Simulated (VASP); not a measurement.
# SnGe31 (I-43m) in VASP: further runs, part 2 of 2

VASP 6.6.1. Earlier steps stand in the parts before.

**3. Relaxation of cell and atoms, PBEsol**

This run uses another cell than the first one, of 23.20 Å³/atom, 1.011 times its volume.

INCAR

```
PREC     = Accurate       # precision mode
ENCUT    = 600            # plane-wave cutoff, eV
EDIFF    = 1E-7           # SCF threshold, eV
ISMEAR   = 0              # smearing method
SIGMA    = 0.03           # smearing width, eV
LREAL    = Auto         
LASPH    = T              # aspherical terms in the spheres
NELM     = 80             # most SCF steps
ALGO     = Normal         # electronic algorithm
ISIF     = 3              # what is computed and relaxed
LWAVE    = F              # write WAVECAR
LCHARG   = F              # write CHGCAR
GGA      = PS             # functional
IBRION   = 2              # ionic algorithm
NSW      = 90             # ionic steps
EDIFFG   = -0.005         # ionic threshold
KPAR     = 8
```

KPOINTS

```
Automatic mesh
0
Gamma
  4 4 4
```

POSCAR

```
SnGe31                                  
1.0
    5.7037884529     -5.7037884529      5.7037884529
    5.7037884529      5.7037884529     -5.7037884529
   -5.7037884529      5.7037884529      5.7037884529
  Sn              Ge            
     1    31
Direct
     0.2500000000000000    0.7500000000000000    0.0000000000000000
     0.5015444654655931    0.4976252366675465    0.0000000000000000
     0.7500000000000000    0.2500000000000000    0.0000000000000000
     0.9976252366675464    0.7500000000000000    0.2515444654655929
     0.9976252366675464    0.0015444654655930    0.0000000000000000
     0.2500000000000000    0.4976252366675465    0.2515444654655929
     0.5023747633324536    0.2539192287980465    0.2523747633324535
     0.7500000000000000    0.7500000000000000    0.5000000000000000
     0.7539192287980464    0.0023747633324535    0.2523747633324535
     0.9984555345344069    0.4984555345344070    0.4960807712019535
     0.2500000000000000    0.2500000000000000    0.5000000000000000
     0.5015444654655931    0.7500000000000000    0.7476252366675464
     0.5023747633324536    0.0023747633324535    0.5039192287980464
     0.7460807712019536    0.4984555345344070    0.7484555345344069
     0.9984555345344069    0.2460807712019535    0.7484555345344069
     0.2500000000000000    0.0015444654655930    0.7476252366675464
     0.5129792268827295    0.0129792268827295    0.2629792268827295
     0.7486894725942254    0.7500000000000000    0.2510121152552688
     0.9989878847447312    0.4989878847447312    0.2476773573389565
     0.2500000000000000    0.0010121152552689    0.4986894725942254
     0.2500000000000000    0.2486894725942254    0.2510121152552688
     0.5010121152552688    0.7500000000000000    0.4986894725942254
     0.7513105274057746    0.5023226426610434    0.5013105274057746
     0.9989878847447312    0.9976773573389566    0.7489878847447312
     0.0023226426610435    0.2513105274057746    0.5013105274057746
     0.2500000000000000    0.7500000000000000    0.7370207731172705
     0.4976773573389565    0.4989878847447312    0.7489878847447312
     0.7486894725942254    0.0010121152552689    0.0000000000000000
     0.7513105274057746    0.2513105274057746    0.7523226426610434
     0.9870207731172705    0.7500000000000000    0.0000000000000000
     0.2500000000000000    0.4870207731172705    0.0000000000000000
     0.5010121152552688    0.2486894725942254    0.0000000000000000
```

Potentials or basis: VASP PAW PBE potentials, release 64 (Sn_d, Ge_d).

Launch:

```sh
$ cat potpaw_PBE.64/Sn_d/POTCAR potpaw_PBE.64/Ge_d/POTCAR > POTCAR
$ mpirun -np 8 vasp_std > vasp.out
```

OUTCAR:

```text
PREC = Accurate
   ENCUT = 600
   EDIFF = 1E-7
   ISMEAR = 0
   LREAL = Auto
   LASPH = T
   NELM = 80
   ISIF = 3
   GGA = PS
   IBRION = 2
   NSW = 90
   EDIFFG = -0.005

 ion  position               nearest neighbor table
   1  0.250  0.750  0.000-  17 2.60  26 2.60  30 2.60  31 2.60
   2  0.502  0.498  0.000-  31 2.45  32 2.46  18 2.47  27 2.47
   3  0.750  0.250  0.000-  28 2.46  32 2.46  19 2.46  29 2.46
   4  0.998  0.750  0.252-  30 2.45  18 2.46  20 2.47  19 2.47
   5  0.998  0.002  0.000-  30 2.45  28 2.46  21 2.47  24 2.47
   6  0.250  0.498  0.252-  31 2.45  21 2.46  22 2.47  19 2.47
[... 2261 lines left out ...]
  Total        0.0765797      0.0765797      0.0765797     -0.0000000      0.0000000      0.0000000
  in kB        0.1654329      0.1654329      0.1654329     -0.0000000      0.0000000      0.0000000
  external PRESSURE =       0.1654329 kB  Pullay stress =       0.0000000 kB

 VOLUME and BASIS-vectors are now :
 -----------------------------------------------------------------------------
  energy-cutoff  :      600.00
  volume of cell :      741.66
      direct lattice vectors                 reciprocal lattice vectors
     5.702266488 -5.702266488  5.702266488     0.087684432  0.000000000  0.087684432
     5.702266488  5.702266488 -5.702266488     0.087684432  0.087684432  0.000000000
    -5.702266488  5.702266488  5.702266488     0.000000000  0.087684432  0.087684432

 POSITION                                       TOTAL-FORCE (eV/Angst)
 -----------------------------------------------------------------------------------
      5.70227      2.85113     -2.85113        -0.000000     -0.000000     -0.000000
      5.69768     -0.02236      0.02236         0.003946     -0.000019      0.000019
      5.70227     -2.85113      2.85113        -0.000000     -0.000000     -0.000000
      8.53104      0.02236      2.84655        -0.000019      0.000019      0.003946
      5.69768     -5.67991      5.67991         0.003946      0.000019     -0.000019
      2.82878      2.84655      0.02236        -0.000019      0.003946      0.000019
[... 24 lines left out ...]
      4.20247      1.35133     -1.35133        -0.002599     -0.002599      0.002599
      4.27532     -1.43879      1.43879         0.003503      0.000438     -0.000438
 -----------------------------------------------------------------------------------
    total drift:                                0.000002      0.000000      0.000000

  FREE ENERGIE OF THE ION-ELECTRON SYSTEM (eV)
  ---------------------------------------------------
  free  energy   TOTEN  =      -157.0851726095 eV

  energy  without entropy=     -157.0837728744  energy(sigma->0) =     -157.08447274

 reached required accuracy - stopping structural energy minimisation
```

OSZICAR:

```text
N       E                     dE             d eps       ncg     rms          rms(c)
DAV:   1     0.811991703448E+04    0.81199E+04   -0.18406E+05  4552   0.496E+03
[... 18 lines left out ...]
DAV:   2    -0.157085912586E+03    0.21484E-02   -0.59922E-03  5288   0.396E-01    0.165E-01
DAV:   3    -0.157085180422E+03    0.73216E-03   -0.15348E-03  5400   0.294E-01    0.421E-02
DAV:   4    -0.157085172386E+03    0.80352E-05   -0.34721E-04  4636   0.269E-01    0.233E-02
DAV:   5    -0.157085171263E+03    0.11229E-05   -0.90645E-05  7088   0.799E-02    0.628E-03
DAV:   6    -0.157085173063E+03   -0.17998E-05   -0.14487E-05  4604   0.167E-02    0.334E-03
DAV:   7    -0.157085172660E+03    0.40338E-06   -0.24612E-06  5328   0.117E-02    0.149E-03
DAV:   8    -0.157085172609E+03    0.50321E-07   -0.57153E-07  3800   0.120E-02
   2 F= -.15708517E+03 E0= -.15708447E+03  d E =-.658730E-04
```

CONTCAR:

```text
SnGe31
   1.00000000000000
     5.7022664876562592   -5.7022664876562592    5.7022664876562592
     5.7022664876562592    5.7022664876562592   -5.7022664876562592
    -5.7022664876562592    5.7022664876562592    5.7022664876562592
  Sn              Ge
     1    31
Direct
     0.2500000000000000    0.7500000000000000    0.0000000000000000
     0.5015584549226749    0.4976377705978478    0.0000000000000000
     0.7500000000000000    0.2500000000000000    0.0000000000000000
     0.9976377705978478    0.7500000000000000    0.2515584549226749
     0.9976377705978478    0.0015584549226749    0.0000000000000000
     0.2500000000000000    0.4976377705978478    0.2515584549226749
[... 24 lines left out ...]
     0.2500000000000000    0.4869819838656603    0.0000000000000000
     0.5010385542779031    0.2487198109736149    0.0000000000000000

  0.00000000E+00  0.00000000E+00  0.00000000E+00
  0.00000000E+00  0.00000000E+00  0.00000000E+00
  0.00000000E+00  0.00000000E+00  0.00000000E+00
  0.00000000E+00  0.00000000E+00  0.00000000E+00
  0.00000000E+00  0.00000000E+00  0.00000000E+00
  0.00000000E+00  0.00000000E+00  0.00000000E+00
[... 24 lines left out ...]
  0.00000000E+00  0.00000000E+00  0.00000000E+00
  0.00000000E+00  0.00000000E+00  0.00000000E+00
```

It took 19 min on 8 MPI ranks of Intel Xeon Platinum 8559C (Emerald Rapids), shared host; peak memory 1.8 GiB.

Results:

```yaml
Free_energy: -157.0852 eV
Relaxed_volume: 23.18 Å³/atom
Relaxed_cell: a = 9.877 Å, b = 9.877 Å, c = 9.877 Å, α = 109.47°, β = 109.47°, γ = 109.47°
Space_group_after_relaxing_to_0.05_Å: I-43m (No. 217)
Energy_gained_by_relaxing: 0.0 meV/atom
Ionic_steps: 2
Pressure_after_relaxing: 0.0 GPa
Largest_force_after_relaxing: 0.005 eV/Å
Band_gap_on_the_k_mesh: none (metal or under the smearing width)
```

Forces on the atoms (eV/Å):
```
Sn   0.000  0.000  0.000
Ge   0.004  0.000  0.000
Ge   0.000  0.000  0.000
Ge   0.000  0.000  0.004
Ge   0.004  0.000  0.000
Ge   0.000  0.004  0.000
Ge   0.000  0.000 -0.004
Ge   0.000  0.000  0.000
Ge   0.000 -0.004  0.000
Ge  -0.004  0.000  0.000
Ge   0.000  0.000  0.000
Ge   0.000  0.000  0.004
Ge  -0.004  0.000  0.000
Ge   0.000 -0.004  0.000
Ge   0.000  0.000 -0.004
Ge   0.000  0.004  0.000
Ge   0.003  0.003  0.003
Ge   0.000  0.000  0.004
Ge  -0.004  0.000  0.000
Ge   0.000  0.004  0.000
Ge   0.000  0.004  0.000
Ge   0.000  0.000  0.004
Ge   0.000  0.000 -0.004
Ge   0.000  0.000 -0.004
Ge   0.000 -0.004  0.000
Ge   0.003 -0.003 -0.003
Ge   0.000 -0.004  0.000
Ge   0.004  0.000  0.000
Ge  -0.004  0.000  0.000
Ge  -0.003  0.003 -0.003
Ge  -0.003 -0.003  0.003
Ge   0.004  0.000  0.000
```

Final structure:
```xyz
32
Lattice="5.7023 -5.7023 5.7023 5.7023 5.7023 -5.7023 -5.7023 5.7023 5.7023" Properties=species:S:1:pos:R:3 pbc="T T T"
Sn    5.7023    2.8511   -2.8511
Ge    5.6977   -0.0224    0.0224
Ge    5.7023   -2.8511    2.8511
Ge    8.5310    0.0224    2.8466
Ge    5.6977   -5.6799    5.6799
Ge    2.8288    2.8465    0.0224
Ge    2.8735    0.0224    2.8557
Ge    5.7023    2.8511    2.8511
Ge    2.8735   -2.8466    5.7246
Ge    5.7068   -0.0224    5.6799
Ge    0.0000    2.8511    2.8511
Ge    2.8735    5.6799    2.8466
Ge    0.0046    0.0224    5.7246
Ge    2.8288    2.8557    5.6799
Ge    2.8288   -0.0224    8.5580
Ge   -2.8288    2.8465    5.6799
Ge    1.4998   -1.3513    4.3509
Ge    7.1146    1.4388    1.4242
Ge    7.1292   -1.4388    4.2635
Ge   -1.4123    1.4242    4.2635
Ge    1.4123    1.4242    1.4388
Ge    4.2899    4.2635    1.4242
Ge    4.2899    1.4388    4.2781
Ge    7.1146    4.2635    4.2781
Ge   -1.4123    4.2781    1.4388
Ge    1.4998    7.0536    1.3513
Ge    1.4123    4.2781    4.2635
Ge   -1.4269    1.4388    9.9657
Ge    1.4269    1.4388    7.1411
Ge    4.2025    4.3509    7.0536
Ge    4.2025    1.3513   -1.3513
Ge    4.2753   -1.4388    1.4388
```

Caveat: the PAW data sets were made with another functional, which shifts forces and pressure a little.
